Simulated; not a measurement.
# SiO₂: relaxed-ion elastic tensor

All numbers below come from DFT PBE+D3(BJ), scalar-relativistic, plane waves, PAW. Settings: 420 eV plane-wave cutoff, Γ-centred 12×12×4 mesh, fixed occupations. No spin polarisation.

Equilibrium structure at this level:
```
CELL_PARAMETERS angstrom
2.68698 0.00000 0.00000
-1.34349 2.32699 0.00000
0.00000 0.00000 9.17214
ATOMIC_POSITIONS crystal
Si 0.66667 0.33333 0.10425
Si 0.33333 0.66667 0.60425
O 0.33333 0.66667 0.20406
O 0.00000 0.00000 0.00449
O 0.66667 0.33333 0.70406
O 0.00000 0.00000 0.50449
```

It was reached by relaxing an invented guess, and it needn't be the stable form of this composition.

Task: Give the relaxed-ion elastic constants (GPa, Voigt order xx yy zz yz xz xy, on the Cartesian axes of the cell above).

Result:
C11 = 495.3, C12 = 110.7, C13 = 7.2, C22 = 495.3, C23 = 7.2, C33 = 42.2, C44 = 7.5, C55 = 7.5, C66 = 192.3 GPa; the others vanish.

Task: Is the crystal stable against homogeneous strain?

Result: Yes: the least eigenvalue of the tensor is 7.5 GPa.

Task: And the moduli of a polycrystal (Hill averages)?

Result: B = 90 GPa, G = 59 GPa, E = 146 GPa, ν = 0.23.

Timing: the PBE+D3(BJ) elastic-constant run behind this (6 atoms in its input) needed 3.7 min of wall time on one thread of AMD EPYC 9R45 (Zen 5), with a peak memory of 0.6 GiB. Command: `dft run input.yaml --threads 1 --pin off --max-ram 2560MiB --backend cpu --events-out ev --progress --plain --runs-dir out`. The host was shared, and the program was a development build.
